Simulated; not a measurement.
**A strain series on K₂S (antifluorite): epitaxial in the xy plane**

K₂S built on the antifluorite prototype, relaxed with r2SCAN, then strained (epitaxial in the xy plane; changes of length per length, axes as in the cell below) with the atoms relaxed again within the symmetry that is left. It is cubic, Fm-3m (No. 225); conventional cell a = 7.406 Å, 33.84 Å³ an atom. S has 8 K at 3.21 Å; K has 4 S at 3.21 Å. The values are computed, spin-unpolarised, and not measurements.

```yaml
crystal:
  lattice:
    - [0.00000, 3.70276, 3.70276]
    - [3.70276, 0.00000, 3.70276]
    - [3.70276, 3.70276, 0.00000]
  atoms:
    - { symbol: S, position: [0.00000, 0.00000, 0.00000] }
    - { symbol: K, position: [0.25000, 0.25000, 0.25000] }
    - { symbol: K, position: [0.75000, 0.75000, 0.75000] }
```

Gaps are the least over each mesh (PBE 6×6×6, r2SCAN 6×6×6, HSE06 4×4×4 when unstrained) and the special points, which keep their unstrained names; stress is the change from the unstrained cell, compression positive.

```tsv
strain (%)	free normal strain (%)	gap, PBE (eV)	gap, r2SCAN (eV)	gap, HSE06 (eV)	edges, HSE06	in-plane stress, r2SCAN (GPa)	energy rise, r2SCAN (meV/atom)
-3.0	+2.26	2.430	2.804	3.366	X → Γ	+1.22	7.6
0.0	0.00	2.381	2.754	3.309	X → Γ	0.00	0.0
+2.49	-1.69	2.269	2.646	3.187	X → Γ	-0.93	4.9
+2.5	-1.70	2.269	2.646	3.187	X → Γ	-0.93	5.0
```

Q: Estimate the row for a strain of -1.0 %.

A:
```tsv
strain (%)	free normal strain (%)	gap, PBE (eV)	gap, r2SCAN (eV)	gap, HSE06 (eV)	edges, HSE06	in-plane stress, r2SCAN (GPa)	energy rise, r2SCAN (meV/atom)
-1.0	+0.75	2.398	2.770	3.329	X → Γ	+0.39	0.8
```

Between zero and the nearest strains the slope of the HSE06 gap against strain is -0.020 eV per percent for negative and -0.049 for positive strain.

The meshes of the hybrids are coarse, so their gaps aren't converged to the digits shown.

Wall-clock times with 3 atoms in the input: PBE single point (5 runs), 0.84 to 1.2 s each; r2SCAN single point (5 runs), 2 to 3.2 s each; HSE06 single point (5 runs), 18 to 40 s each. They ran on 2 to 4 threads of Arm Neoverse V2 or Intel Xeon 6975P-C (Granite Rapids), where recorded. Launch command of the longest: `dft run input.yaml --threads 2 --pin off --max-ram 2211MiB --backend cpu --events-out ev --progress --plain --runs-dir out`. This isn't a like-for-like benchmark. Some hosts were shared with other jobs. The program was a development build.
